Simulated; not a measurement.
A relaxed cell of Al₆Ni₅Pt is given with its symmetry left out. The cell was found from a structure generator's guess, not taken from experiment.

The calculation used DFT PBE, scalar-relativistic, plane waves, PAW. Cutoff 420 eV, Γ-centred mesh, Gaussian smearing, no spin polarisation.

```xyz
12
Lattice="2.9202 0.0000 0.0000 0.0000 2.9202 0.0000 0.0000 0.0000 17.6712" Properties=species:S:1:pos:R:3 pbc="T T T"
Al    0.0000    0.0000   13.1240
Al    0.0000    0.0000   15.9823
Al    0.0000    0.0000    1.6889
Al    0.0000    0.0000    4.5472
Al    0.0000    0.0000    7.4081
Al    0.0000    0.0000   10.2631
Ni    1.4601    1.4601   14.5564
Ni    1.4601    1.4601    3.1148
Ni    1.4601    1.4601    5.9833
Ni    1.4601    1.4601    8.8356
Ni    1.4601    1.4601   11.6879
Pt    1.4601    1.4601    0.0000
```

Formation energies are uncorrected and refer to the elements' standard structures at the same level.

Question: Find its symmetry and describe it.

Answer: P4/mmm (No. 123). Conventional cell: a = 2.920 Å, c = 17.671 Å. Al on its first site has 8 Ni at 2.51–2.52 Å and 6 Al at 2.86–2.92 Å; Al on its second site has 4 Ni at 2.51 Å, 4 Pt at 2.67 Å and 5 Al at 2.86–2.92 Å; Ni on a site of symmetry 4mm has 8 Al at 2.51 Å, 5 Ni at 2.87–2.92 Å and 1 Pt at 3.11 Å; around Pt lie 8 Al at 2.67 Å, 4 Pt at 2.92 Å and 2 Ni at 3.11 Å; 3 more sites not described.

Question: What is its formation energy per atom?

Answer: −0.69 eV/atom. It lies below the elements, which doesn't yet make it stable against other compounds or structures.

Question: Is it a metal?

Answer: Yes, bands cross the Fermi level on the 12×12×4 mesh.

The last run used a 12×12×4 mesh (in the run's order of axes) for its 12-atom cell and Gaussian smearing of 0.10 eV. These runs have no spin–orbit coupling, which can matter for Pt. Trial moments died out on the coarse mesh, so the last step has no spin; another magnetic start might hold. A later test with randomly moved atoms came back to the same energy, though modes that don't fit the test's cell weren't probed.

Wall-clock times with 12 atoms in the input, where recorded: PBE single point, 28 s; PBE cell relaxation (2 runs), 1.7 to 3.2 min each. They ran on 4 threads of Intel Xeon at 2.5 GHz (Skylake/Cascade Lake). Launch command: `dft run input.yaml --threads 4 --pin off --max-ram 8192MiB --backend cpu --events-out ev --progress --plain --runs-dir out`. This isn't a like-for-like benchmark. The hosts were shared, so the times are rough. The program was a development build.
